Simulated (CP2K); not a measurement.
TiMo:

```
Ti Mo
1.0
     3.16491    0.00000    0.00000
     0.00000    3.16491    0.00000
     0.00000    0.00000    3.16491
Ti Mo
1 1
Direct
  0.50000 0.50000 0.50000
  0.00000 0.00000 0.00000
```

The cell was built by a generator and needn't be a form met in nature.

Base run:

- Program: CP2K 2026.2
- Functional: OLYP
- Potentials or basis: POTENTIAL_UZH Ti GTH-PBE-q12, Mo GTH-PBE-q14; TZVP-MOLOPT-PBE-GTH basis
- Density cutoff: 9184 eV
- k mesh: 8 × 8 × 8
- Occupations: fermi-dirac, width 0.05 eV
- Spin: no spin polarisation

Its results: band gap on the k mesh none (metal or under the smearing width); pressure -1.9 GPa.

Q: The run is repeated on the same cell with these changes: functional from OLYP to RPBE. What comes out?

A: Band gap on the k mesh none (metal or under the smearing width); pressure 3.9 GPa.

Caveats: the potentials were made for another functional, which shifts forces and pressure; the basis of atomic orbitals isn't converged, which shifts pressures, moduli and gaps.

Wall-clock times with 2 atoms in the input: RPBE single point, 45 s; OLYP single point, 54 s. They ran on one thread of AMD EPYC 9R45 (Zen 5). The times give a sense of scale, and aren't a controlled comparison. The hosts were shared with other jobs, which can slow a run.
